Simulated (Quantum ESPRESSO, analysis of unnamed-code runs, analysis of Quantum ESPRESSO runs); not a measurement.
# Charge-transition level of the bond-centred H in GaAs (PBE) (Quantum ESPRESSO), part 3 of 4

How near does this set-up come to the measured charge-transition level? Subject: bond-centred H in GaAs. Set-up: PBE, GBRV 1.5 PBE, 32-site cell, measured lattice, k: the single point 1/4 1/4 1/4 then 2x2x2 shifted, dielectric constants 10.9 and 12.9 (handbook). The model is a cell of 32 host atoms with 1 H put in. The level is the Fermi energy at which two charge states have equal formation energy, after a correction for the images of the charge. The measured lattice removes the functional's error in the volume.

Quantum ESPRESSO 7.5; PBE, GBRV 1.5 PBE, 32-site cell, measured lattice, k: the single point 1/4 1/4 1/4 then 2x2x2 shifted, dielectric constants 10.9 and 12.9 (handbook).

So far: Set-up; Relaxation, charge +1; Single point, charge +1.

## 4. Relaxation, charge 0

Level of this step: Quantum ESPRESSO plane-wave DFT, PBE, GBRV 1.5 PBE potentials; relaxation of all atoms of a defect supercell (Quantum ESPRESSO).

pw.in reads:

```
&CONTROL
  calculation = 'relax'
  prefix = 'pwscf'
  outdir = './tmp'
  pseudo_dir = './pseudo'
  tprnfor = .true.
  disk_io = 'low'
  nstep = 70
  forc_conv_thr = 0.00078
  etot_conv_thr = 0.0001
/
&SYSTEM
  ibrav = 0
  nat = 33
  ntyp = 3
  ecutwfc = 45
  ecutrho = 360
  nbnd = 197
  occupations = 'smearing'
  smearing = 'fd'
  degauss = 0.00073499
  nspin = 2
  starting_magnetization(1) = 0.0263
  starting_magnetization(2) = 0.1
  starting_magnetization(3) = 0.5
  tot_magnetization = 1
  nosym = .true.
/
&ELECTRONS
  conv_thr = 3d-08
  electron_maxstep = 100
  mixing_beta = 0.3
/
&IONS
  ion_dynamics = 'bfgs'
/
ATOMIC_SPECIES
Ga    69.7230 ga_pbe_v1.4.uspp.F.UPF
As    74.9216 as_pbe_v1.uspp.F.UPF
H      1.0080 h_pbe_v1.4.uspp.F.UPF
CELL_PARAMETERS angstrom
  -5.6537000000    5.6537000000   -5.6537000000
   5.6537000000    5.6537000000    5.6537000000
   5.6537000000   -5.6537000000   -5.6537000000
ATOMIC_POSITIONS crystal
Ga     0.0013090598   -0.0009798478    0.0009187495
Ga    -0.0010948943    0.2477332285    0.7480166017
Ga     0.0441767583    0.4998327485    0.5015865975
[... 4 atom lines left out ...]
Ga     0.2509239885    0.7522446248    0.0001744667
[... 1 atom line left out ...]
Ga     0.5008533278    0.2517016872    0.2523486082
[... 4 atom lines left out ...]
Ga     0.7484250134    0.4984829479    0.7503991732
Ga     0.7493679086    0.7475879945    0.4989904370
As    -0.0006757572   -0.0009298629    0.7475792222
As    -0.0021419935    0.2497056062    0.4999471206
As    -0.0019989855    0.5000315807    0.2500941092
As    -0.0008195271    0.7498532165    0.0015915561
[... 3 atom lines left out ...]
As     0.2521967277    0.7514192637    0.7502765101
[... 6 atom lines left out ...]
As     0.7028523784    0.4996281659    0.4983540625
[... 1 atom line left out ...]
H      0.8921434685    0.5253088538    0.5269434594
K_POINTS crystal
1
0.25 0.25 0.25 1.0
```

Command:

```console
> OMP_NUM_THREADS=1 mpirun -n 4 pw.x -in pw.in > pw.out
```

The log of the run:

```text
[banner, memory and clock lines left out]
          URL

     one sub-group per band group will be used

     bravais-lattice index     =            0
     lattice parameter (alat)  =      18.5051  a.u.
     unit-cell volume          =    4878.1469 (a.u.)^3
     number of atoms/cell      =           33
     number of atomic types    =            3
     number of electrons       =       385.00 (up: 193.00, down: 192.00)
     number of Kohn-Sham states=          197
     kinetic-energy cutoff     =      45.0000  Ry
     charge density cutoff     =     360.0000  Ry
     scf convergence threshold =      3.0E-08
     mixing beta               =       0.3000
     number of iterations used =            8  plain     mixing
     energy convergence thresh.=      1.0E-04
     force convergence thresh. =      7.8E-04
     Exchange-correlation=  SLA  PW   PBX  PBC
                           (   1   4   3   4   0   0   0)
     nstep                     =           70

     celldm(1)=  18.505135  celldm(2)=   0.000000  celldm(3)=   0.000000
     celldm(4)=   0.000000  celldm(5)=   0.000000  celldm(6)=   0.000000

     crystal axes: (cart. coord. in units of alat)
               a(1) = (  -0.577350   0.577350  -0.577350 )
               a(2) = (   0.577350   0.577350   0.577350 )
               a(3) = (   0.577350  -0.577350  -0.577350 )

     reciprocal axes: (cart. coord. in units 2 pi/alat)
               b(1) = (  0.000000  0.866025 -0.866025 )
               b(2) = (  0.866025  0.866025 -0.000000 )
               b(3) = (  0.866025  0.000000 -0.866025 )

     PseudoPot. # 1 for Ga read from file:
     ga_pbe_v1.4.uspp.F.UPF
     Pseudo is Ultrasoft + core correction, Zval = 19.0
     Generated by new atomic code, or converted to UPF format
     Using radial grid of  871 points,  6 beta functions with:
                l(1) =   0
                l(2) =   0
                l(3) =   1
                l(4) =   1
                l(5) =   2
                l(6) =   2
     Q(r) pseudized with  8 coefficients,  rinner =    1.250   1.250   1.250
                                                       1.250   1.250

     PseudoPot. # 2 for As read from file:
     as_pbe_v1.uspp.F.UPF
     Pseudo is Ultrasoft + core correction, Zval =  5.0
     Generated by new atomic code, or converted to UPF format
     Using radial grid of  875 points,  6 beta functions with:
                l(1) =   0
                l(2) =   0
                l(3) =   1
                l(4) =   1
                l(5) =   2
                l(6) =   2
     Q(r) pseudized with  8 coefficients,  rinner =    1.300   1.300   1.300
                                                       1.300   1.300

     PseudoPot. # 3 for H  read from file:
     h_pbe_v1.4.uspp.F.UPF
     Pseudo is Ultrasoft, Zval =  1.0
     Generated by new atomic code, or converted to UPF format
     Using radial grid of  615 points,  2 beta functions with:
                l(1) =   0
                l(2) =   0
     Q(r) pseudized with  8 coefficients,  rinner =    0.700

     atomic species   valence    mass     pseudopotential
     Ga               19.00    69.72300     Ga( 1.00)
     As                5.00    74.92160     As( 1.00)
     H                 1.00     1.00800     H ( 1.00)

     Starting magnetic structure
     atomic species   magnetization
     Ga              0.026
     As              0.100
     H               0.500

     No symmetry found

   Cartesian axes

     site n.     atom                  positions (alat units)
         1        Ga     tau(   1) = (  -0.0007911  -0.0003404  -0.0018519  )
         2        Ga     tau(   2) = (   0.5755286  -0.2894709  -0.2882066  )
         3        Ga     tau(   3) = (   0.5526643   0.0244929  -0.0265180  )
         4        Ga     tau(   4) = (   0.5755746   0.2892659   0.2878571  )
         5        Ga     tau(   5) = (   0.2887101  -0.2877550  -0.5791733  )
         6        Ga     tau(   6) = (   0.2903396  -0.0005325  -0.2876181  )
         7        Ga     tau(   7) = (   0.2887131   0.2869212   0.0010458  )
         8        Ga     tau(   8) = (   0.2895383   0.5790789   0.2893369  )
         9        Ga     tau(   9) = (   0.0002934  -0.0011401  -0.5790193  )
        10        Ga     tau(  10) = (   0.0018458   0.2887943  -0.2895413  )
        11        Ga     tau(  11) = (   0.0006548   0.5777155  -0.0018998  )
        12        Ga     tau(  12) = (   0.5764320   0.2869306  -0.2881414  )
        13        Ga     tau(  13) = (  -0.2893690   0.2873743  -0.5759369  )
        14        Ga     tau(  14) = (  -0.2882212   0.5787339  -0.2901073  )
        15        Ga     tau(  15) = (   0.2889390   0.2866595  -0.5775473  )
        16        Ga     tau(  16) = (   0.2870646   0.5761756  -0.2891199  )
        17        As     tau(  17) = (   0.4314684  -0.4325421  -0.4317618  )
        18        As     tau(  18) = (   0.4340489  -0.1457137  -0.1432403  )
        19        As     tau(  19) = (   0.4342394   0.1431474   0.1454556  )
        20        As     tau(  20) = (   0.4343200   0.4315359   0.4324822  )
        21        As     tau(  21) = (   0.1452308  -0.1443152  -0.4311761  )
        22        As     tau(  22) = (   0.1462170   0.1436807  -0.1447931  )
        23        As     tau(  23) = (   0.1439327   0.4337127   0.1424621  )
        24        As     tau(  24) = (   0.7213986   0.1462656  -0.1449461  )
        25        As     tau(  25) = (  -0.1424380   0.1437741  -0.4325171  )
        26        As     tau(  26) = (  -0.1430919   0.4339835  -0.1456327  )
        27        As     tau(  27) = (   0.4334713   0.1427017  -0.4318791  )
        28        As     tau(  28) = (   0.4318751   0.4329056  -0.1460304  )
        29        As     tau(  29) = (  -0.4338213   0.4345535  -0.4319434  )
        30        As     tau(  30) = (   0.1446412   0.1434987  -0.7235251  )
        31        As     tau(  31) = (   0.1703933   0.4065276  -0.4050564  )
        32        As     tau(  32) = (   0.1448031   0.7203128  -0.1457742  )
        33        H      tau(  33) = (   0.0924389   0.5141355  -0.5160230  )

     number of k points=     1  Fermi-Dirac smearing, width (Ry)=  0.0007
                       cart. coord. in units 2pi/alat
        k(    1) = (   0.4330127   0.4330127  -0.4330127), wk =   1.0000000

     Dense  grid:   562213 G-vectors     FFT dimensions: ( 120, 120, 120)

     Smooth grid:   198837 G-vectors     FFT dimensions: (  80,  80,  80)

     Generating pointlists ...
     new r_m :   0.0704 (alat units)  1.3028 (a.u.) for type    1
     new r_m :   0.0714 (alat units)  1.3215 (a.u.) for type    2
[...]
CASE: energy            _new < energy            _old

     new trust radius        =       0.0030063819 bohr
     new conv_thr            =       0.0000000003 Ry

ATOMIC_POSITIONS (crystal)
Ga              -0.0009195873       -0.0005161028       -0.0001739447
Ga               0.0043225149        0.2504890040        0.7513596886
Ga               0.0306609613        0.5014247690        0.5019721851
Ga               0.0041626320        0.7506650433        0.2507980745
Ga               0.2540183184        0.0008480595        0.7507072154
Ga               0.2538649447        0.2492736156        0.5008309608
Ga               0.2537708646        0.5003005273        0.2500003155
Ga               0.2541884598        0.7502544562        0.0014162675
Ga               0.4991099472        0.0022818504        0.5008980252
Ga               0.4887189919        0.2397349084        0.2401260565
Ga               0.4991400589        0.5005092641        0.0027788197
Ga               0.5065818142        0.7521965125        0.7526855714
Ga               0.7537276761       -0.0002053783        0.2501669111
Ga               0.7535173596        0.2495374965        0.0000788610
Ga               0.7479818526        0.5003498812        0.7621755624
Ga               0.7478576514        0.7614680129        0.5006482244
[...]
NEW-OLD atomic charge density approx. for the potential
     Generating pointlists ...

     Self-consistent Calculation

     iteration #  1     ecut=    45.00 Ry     beta= 0.30
     Davidson diagonalization with overlap
     ethr =  1.00E-06,  avg # of iterations =  6.0

     Threshold (ethr) on eigenvalues was too large:
     Diagonalizing with lowered threshold

     Davidson diagonalization with overlap
     ethr =  9.95E-10,  avg # of iterations =  9.0

     total energy              =   -7291.47468983 Ry
     estimated scf accuracy    <       0.00000428 Ry

     total magnetization       =     1.00 Bohr mag/cell
     absolute magnetization    =     1.08 Bohr mag/cell

     iteration #  2     ecut=    45.00 Ry     beta= 0.30
     Davidson diagonalization with overlap
     ethr =  1.11E-09,  avg # of iterations =  3.5

     total energy              =   -7291.47469050 Ry
     estimated scf accuracy    <       0.00000072 Ry

     total magnetization       =     1.00 Bohr mag/cell
     absolute magnetization    =     1.08 Bohr mag/cell

     iteration #  3     ecut=    45.00 Ry     beta= 0.30
     Davidson diagonalization with overlap
     ethr =  1.88E-10,  avg # of iterations =  2.0

     total energy              =   -7291.47469051 Ry
     estimated scf accuracy    <       0.00000029 Ry

     total magnetization       =     1.00 Bohr mag/cell
     absolute magnetization    =     1.08 Bohr mag/cell

     iteration #  4     ecut=    45.00 Ry     beta= 0.30
     Davidson diagonalization with overlap
     ethr =  7.65E-11,  avg # of iterations =  4.0

     total energy              =   -7291.47469054 Ry
     estimated scf accuracy    <       0.00000007 Ry

     total magnetization       =     1.00 Bohr mag/cell
     absolute magnetization    =     1.08 Bohr mag/cell

     iteration #  5     ecut=    45.00 Ry     beta= 0.30
     Davidson diagonalization with overlap
     ethr =  1.80E-11,  avg # of iterations =  5.0

     total energy              =   -7291.47469055 Ry
     estimated scf accuracy    <          4.6E-09 Ry

     total magnetization       =     1.00 Bohr mag/cell
     absolute magnetization    =     1.08 Bohr mag/cell

     iteration #  6     ecut=    45.00 Ry     beta= 0.30
     Davidson diagonalization with overlap
     ethr =  1.20E-12,  avg # of iterations =  6.0

     total energy              =   -7291.47469056 Ry
     estimated scf accuracy    <          2.7E-09 Ry

     total magnetization       =     1.00 Bohr mag/cell
     absolute magnetization    =     1.08 Bohr mag/cell

     iteration #  7     ecut=    45.00 Ry     beta= 0.30
     Davidson diagonalization with overlap
     ethr =  7.03E-13,  avg # of iterations =  3.0

     Magnetic moment per site  (integrated on atomic sphere of radius R)
[...]
atom  26 (R=0.071)  charge=  0.8693  magn=  0.0008
     atom  27 (R=0.071)  charge=  0.8723  magn=  0.0029
     atom  28 (R=0.071)  charge=  0.8722  magn=  0.0029
     atom  29 (R=0.071)  charge=  0.8731  magn=  0.0037
     atom  30 (R=0.071)  charge=  0.8693  magn=  0.0008
     atom  31 (R=0.071)  charge=  0.8749  magn=  0.0482
     atom  32 (R=0.071)  charge=  0.8693  magn=  0.0008
     atom  33 (R=0.070)  charge=  0.9055  magn=  0.0337

     End of self-consistent calculation

 ------ SPIN UP ------------

          k = 0.4330 0.4330-0.4330 ( 24868 PWs)   bands (ev):

[...]
8.0034   8.7223   8.7713   8.7720   8.9344

 ------ SPIN DOWN ----------

          k = 0.4330 0.4330-0.4330 ( 24868 PWs)   bands (ev):

[...]
-4.8006  -4.7359  -4.7354  -4.6836  -3.5254  -3.3702  -3.3701  -3.3599
    -3.3592  -3.3558  -3.3538  -3.3481  -3.3471  -3.3268  -3.3249  -3.2046
     0.7082   0.9450   0.9481   0.9987   1.0047   1.0099   1.0111   1.0435
     1.0473   1.0482   1.0770   1.0780   2.9751   3.1436   3.1675   3.1681
     3.4581   3.9704   3.9707   4.0288   4.0296   4.0359   4.0544   4.0748
     4.0877   4.0891   4.2935   4.2938   4.9817   5.1586   5.1589   5.2272
     5.2378   5.2382   5.2484   5.3098   5.3102   5.3245   5.4312   5.4340
     6.4705   6.5773   6.5784   6.6370   6.6378   6.6407   6.6890   6.6913
     8.3562   8.7658   8.7844   8.7848   8.9943

     the spin up/dw Fermi energies are     8.3424    7.5904 ev

!    total energy              =   -7291.47469056 Ry
     estimated scf accuracy    <          2.6E-10 Ry
     smearing contrib. (-TS)   =      -0.00000000 Ry
     internal energy E=F+TS    =   -7291.47469056 Ry

     The total energy is F=E-TS. E is the sum of the following terms:
     one-electron contribution =   -6521.23441086 Ry
     hartree contribution      =    3389.46937487 Ry
     xc contribution           =   -1283.56818578 Ry
     ewald contribution        =   -2876.14146878 Ry

     total magnetization       =     1.00 Bohr mag/cell
     absolute magnetization    =     1.08 Bohr mag/cell

     convergence has been achieved in   7 iterations

     Forces acting on atoms (cartesian axes, Ry/au):

[...]
atom   26 type  2   force =     0.00013339   -0.00016077    0.00025952
     atom   27 type  2   force =    -0.00006574    0.00011387    0.00014607
     atom   28 type  2   force =     0.00002608   -0.00016908   -0.00014710
     atom   29 type  2   force =     0.00013719   -0.00013613    0.00007972
     atom   30 type  2   force =     0.00021557   -0.00014702    0.00005054
     atom   31 type  2   force =    -0.00038443    0.00033679   -0.00010445
     atom   32 type  2   force =     0.00026784   -0.00013543    0.00027624
     atom   33 type  3   force =    -0.00030056   -0.00026002    0.00033100

     Total force =     0.002136     Total SCF correction =     0.000154
     Energy error            =      1.1E-05 Ry
     Gradient error          =      6.3E-04 Ry/Bohr

     bfgs converged in  23 scf cycles and  22 bfgs steps
     (criteria: energy <  1.0E-04 Ry, force <  7.8E-04 Ry/Bohr)

     End of BFGS Geometry Optimization

     Final energy             =   -7291.4746905604 Ry

     File ./tmp/pwscf.bfgs deleted, as requested
Begin final coordinates

ATOMIC_POSITIONS (crystal)
[...]
As               0.5038699012        0.2516740453        0.0005436821
As               0.4977820395        0.5003730486        0.7547672008
As               0.4977937604        0.7542861385        0.5008492884
As               0.7530322063        0.0008028186        0.0012774993
As               0.7525980523        0.2490516006        0.7495046843
As               0.6855492575        0.5007788378        0.5013646870
As               0.7526434094        0.7490792358        0.2495122462
H                0.8623823413        0.5042964905        0.5051685862
End final coordinates
```

Step by step (22 of 23):

```tsv
step	energy less that of the first step (eV)
0	0.0000
1	-0.1314
2	-0.2331
3	-0.3041
4	-0.3186
5	-0.3333
6	-0.3451
7	-0.3503
8	-0.3560
9	-0.3625
10	-0.3704
12	-0.3784
13	-0.3802
14	-0.3815
15	-0.3829
16	-0.3843
17	-0.3856
18	-0.3869
19	-0.3878
20	-0.3882
21	-0.3885
22	-0.3886
```

The atoms that moved most (Å):

```tsv
atom	dx	dy	dz	length
H33	-0.074	-0.164	0.173	0.249
As31	0.121	-0.108	0.087	0.185
Ga3	0.088	-0.070	0.083	0.139
Ga16	0.096	0.061	0.078	0.138
Ga10	-0.068	-0.067	0.070	0.119
Ga15	0.080	-0.059	-0.054	0.112
As18	-0.053	0.020	-0.062	0.085
As19	-0.055	0.055	-0.023	0.081
```

The relaxed structure:

```
CELL_PARAMETERS angstrom
-5.65370 5.65370 -5.65370
5.65370 5.65370 5.65370
5.65370 -5.65370 -5.65370
ATOMIC_POSITIONS crystal
Ga 0.99908 0.99948 0.99983
Ga 0.00432 0.25049 0.75136
Ga 0.03066 0.50142 0.50197
Ga 0.00416 0.75067 0.25080
Ga 0.25402 0.00085 0.75071
Ga 0.25386 0.24927 0.50083
Ga 0.25377 0.50030 0.25000
Ga 0.25419 0.75025 0.00142
Ga 0.49911 0.00228 0.50090
Ga 0.48872 0.23973 0.24013
Ga 0.49914 0.50051 0.00278
Ga 0.50658 0.75220 0.75269
Ga 0.75373 0.99979 0.25017
Ga 0.75352 0.24954 0.00008
Ga 0.74798 0.50035 0.76218
Ga 0.74786 0.76147 0.50065
As 0.00370 0.00031 0.75199
As 0.00518 0.24680 0.50075
As 0.00491 0.50008 0.24726
As 0.00393 0.75169 0.00087
As 0.25150 0.00043 0.50073
As 0.24588 0.24726 0.24781
As 0.25156 0.50032 0.00116
As 0.26070 0.75506 0.75558
As 0.50396 0.00019 0.25218
As 0.50387 0.25167 0.00054
As 0.49778 0.50037 0.75477
As 0.49779 0.75429 0.50085
As 0.75303 0.00080 0.00128
As 0.75260 0.24905 0.74950
As 0.68555 0.50078 0.50136
As 0.75264 0.74908 0.24951
H 0.86238 0.50430 0.50517
```

Neighbours of H33 at the end:

```tsv
atom	distance (Å)
Ga3	1.668
As31	1.708
Ga15	3.083
Ga16	3.086
Ga10	3.115
As24	3.237
As18	3.261
As19	3.263
```

Numbers from this step:

| Item | Value |
| --- | --- |
| total moment | 1.000 μB |
| integral of the absolute spin density | 1.079 μB |

From the first step to the last the energy fell by 0.389 eV, and the largest move was 0.25 Å (H33). Judged within 0.08 Å, the space group went from Cm to R3m.

[end of part 3 of 4]

[Logs are printed without paths, hosts, clocks, repeated set-up lines and the standing remarks that a program may print on its own settings, such as how far it seeks lower states.]

[Hosts, paths, dates, database ids (printed as entryN), source tags and the programs' standing remarks are cut or masked in the printed files.]

[For some hosts the program warned that the k-mesh of the response run may be too coarse for force constants and the static dielectric constant; such warnings are not shown here.]
